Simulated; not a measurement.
# Charge transition levels of Li started in the widest void in diamond Ge

Supercell of 129 atoms (a = 16.053 Å, b = 16.053 Å, c = 16.053 Å, α = 60.00°, β = 60.00°, γ = 60.00°), the single k point (¼, ¼, ¼) without its symmetry partners, the program with PAW and plane waves, without spin–orbit coupling. Each charge state was relaxed with PBEsol; other functionals are single points on PBEsol atoms; where several starts ran, each row takes the lowest. The valence top and gap of the host come from its small cell on a dense mesh, with the band extrema sought between the mesh points, lined up by the mean potential. Energies hold the monopole and alignment terms (assumed dielectric constant 16.0) and put the Fermi level at the host's valence top.

PBEsol (host gap 0.00 eV):

| charge | energy less that of q = +2 (eV) | moment (μB) | nearest atoms to the placed atom or the middle of the vacant sites (Å) |
| --- | --- | --- | --- |
| +2* | 0.000 | 0.0 | Ge 2.53, Ge 2.53, Ge 2.54, Ge 2.56 |
| 0* | -0.255 | 0.0 | Ge 2.53, Ge 2.53, Ge 2.54, Ge 2.56 |

(1) Where do the PBEsol transition levels lie? A level (q/q′) is [E(q′) − E(q)]/(q − q′).

r²SCAN (host gap 0.35 eV):

```csv
charge,energy less that of q = +2 (eV),moment (μB),nearest atoms to the placed atom or the middle of the vacant sites (Å)
+2*,0.000,0.0,"Ge 2.53, Ge 2.53, Ge 2.54, Ge 2.56"
0*,0.088,0.8,"Ge 2.53, Ge 2.53, Ge 2.54, Ge 2.56"
```

(2) Where do the r²SCAN transition levels lie? A level (q/q′) is [E(q′) − E(q)]/(q − q′).

* the charge sits partly or wholly in a band of the host, so this cell can't place a level with this state, and a match or miss with it says little.

A level within a few tenths of an eV of an edge may be shallow, or near the edge only because that functional's gap is too small. A cell of this size at one k point can't place a shallow carrier.

Each state relaxed from few starts and may have missed a lower structure; the structure can change with the charge, also beyond the atoms listed.

PBEsol closes or nearly closes the host's gap, so its charge states and levels have no sound basis.

By PBEsol the host's top filled band at this k point lies 0.08 eV below the valence top and its lowest empty band 0.12 eV above the conduction edge. By r²SCAN the host's top filled band at this k point lies 0.09 eV below the valence top and its lowest empty band 0.13 eV above the conduction edge. A charge in those bands shifts the levels by as much, and the point-charge term doesn't apply to it.

A level outside the gap means that one of its two charge states isn't stable for a Fermi level in the gap, in this cell.

Results:

(1) Among the charges computed, from the valence top: (+2/0) at -0.13 eV (with a starred state), below the gap, across charges that are missing here (it is a level only if those are never the lowest).

(2) Among the charges computed, from the valence top: (+2/0) at 0.04 eV (with a starred state), across charges that are missing here (it is a level only if those are never the lowest).

The computed crossings between +2 and neutral say little about the donor level of lithium. Interstitial Li in germanium is known as a shallow single donor: its 2s electron passes to the host's conduction band and leaves a closed-shell Li⁺ ion. Removing a second electron would then take it from the germanium valence band, since the Li 1s shell is far too deep. The +2 state is thus probably Li⁺ with a hole in the host, and the neutral state Li⁺ with a band electron. The unchanged nearest Ge distances fit this picture, though they don't prove it.

The missing +1 state is the one expected to be stable across the gap. A +2/0 crossing averages the two single-electron steps around it, so the r²SCAN value near the valence top is no sign of a deep donor or of double-donor behaviour. Both computed charges have an odd electron count, so the zero moments of both states by PBEsol and of the +2 state by r²SCAN probably reflect fractional filling of spread-out band states rather than true electron pairing; the neutral state by r²SCAN keeps a moment of 0.8 μB.

Wall times: PBEsol single point (4 runs), 0.3 to 71 s each on 7 to 8 threads, plus one NVIDIA GB300 GPU for 2 of the runs; r2SCAN single point (7 runs), 0.4 to 98 s each on 2 to 8 threads, plus one NVIDIA GB200 or GB300 GPU for 4 of the runs; PBEsol relaxation (2 runs, 129 atoms), 15 to 16 s each on one NVIDIA GB200 GPU, with 8 threads. They ran on 2 to 8 threads of Arm Neoverse V2 (where recorded), plus one NVIDIA GB200 or GB300 GPU for 8 of the runs. Launch command of the longest: `dft run in.yaml --threads 8 --pin off --max-ram 118750MiB --runs-dir r --events-out ev --progress --plain --backend cuda --devices 0,`. Each time covers all that its run computed. Some machines were shared, so the times are rough. The program was a development build.
